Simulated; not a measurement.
## Lu, diamond: geometry optimisation

Theory: DFT, PBE, plane waves (420 eV) with PAW, scalar-relativistic.

k-point mesh 8×8×8, Fermi-Dirac smearing 0.1 eV, no spin polarisation. Cell and atoms relax.

Starting structure:

```xyz
2
Lattice="0.0000 3.4148 3.4148 3.4148 0.0000 3.4148 3.4148 3.4148 0.0000" Properties=species:S:1:pos:R:3 pbc="T T T"
Lu    0.8537    0.8537    0.8537
Lu    5.9759    5.9759    5.9759
```

What cell does the relaxation end in?

Fd-3m with a = 7.404 Å; 50.73 Å³ per atom against 39.82 at the start (27.4 %).

How much energy does the relaxation gain?

103.1 meV per atom.

Run time: the PBE relaxation behind this (2 atoms in its input) took 33 s on one thread of Intel Xeon Platinum 8259CL (Skylake/Cascade Lake). The host was shared, so the time is rough. The program was a development build.
